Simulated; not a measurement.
Method: PBEsol, spin-orbit coupling; PAW, plane waves to 420 eV, 5×5×3 (shifted by 0.5, 0.5, 0.5 steps) mesh, fermi-dirac occupations (width 0.0437 eV), atoms fixed.

Computed maps in the lattice plane spanned by a (left to right, 3.93 Å, 12 points from zero) and b (bottom to top, 4.00 Å, 12 points from zero), 89° apart, at height 0.006 along c. The fields are smooth PAW ones with compensation charges, not the true ones near nuclei.

Valence density. Digits on a logarithmic scale: 0 up to 0.03 e/Å³, each further digit a factor of 1.6, 9 from 1.3 e/Å³ up:
```
569997544444
599999644444
599999644444
599999644444
569997544444
555665555655
544444579996
544444699999
644444699999
544444599999
544444579997
555655555655
```

Question: The cell is YTiGe. Which atoms lie within 0.2 Å of this plane, and where (fractions of a and b)?

Answer: Ti at (0.75, 0.25), Ti at (0.26, 0.75). The whole cell:
```yaml
crystal:
  lattice:
    - [3.92608, 0.02155, 0.01068]
    - [0.02155, 4.00083, -0.03860]
    - [0.02013, -0.07274, 7.57571]
  atoms:
    - { symbol: Y, position: [0.25390, 0.26207, 0.65100] }
    - { symbol: Y, position: [0.75828, 0.75665, 0.33991] }
    - { symbol: Ge, position: [0.25019, 0.24716, 0.26409] }
    - { symbol: Ge, position: [0.73586, 0.74900, 0.73725] }
    - { symbol: Ti, position: [0.74884, 0.25023, 0.00579] }
    - { symbol: Ti, position: [0.25928, 0.74625, 0.99494] }
```

No atom carries over 0.3 μB, and the net moment is 0.31 μB a cell; the state need not be the lowest.

Origin: a strained cell with displaced atoms, so it need not be a known compound. Caveats: the k mesh is coarse if the cell is a metal.

Time and hardware: the run behind this (6 atoms in its input) needed 13 min of wall time on 2 threads (processor not recorded). The program was a development build.
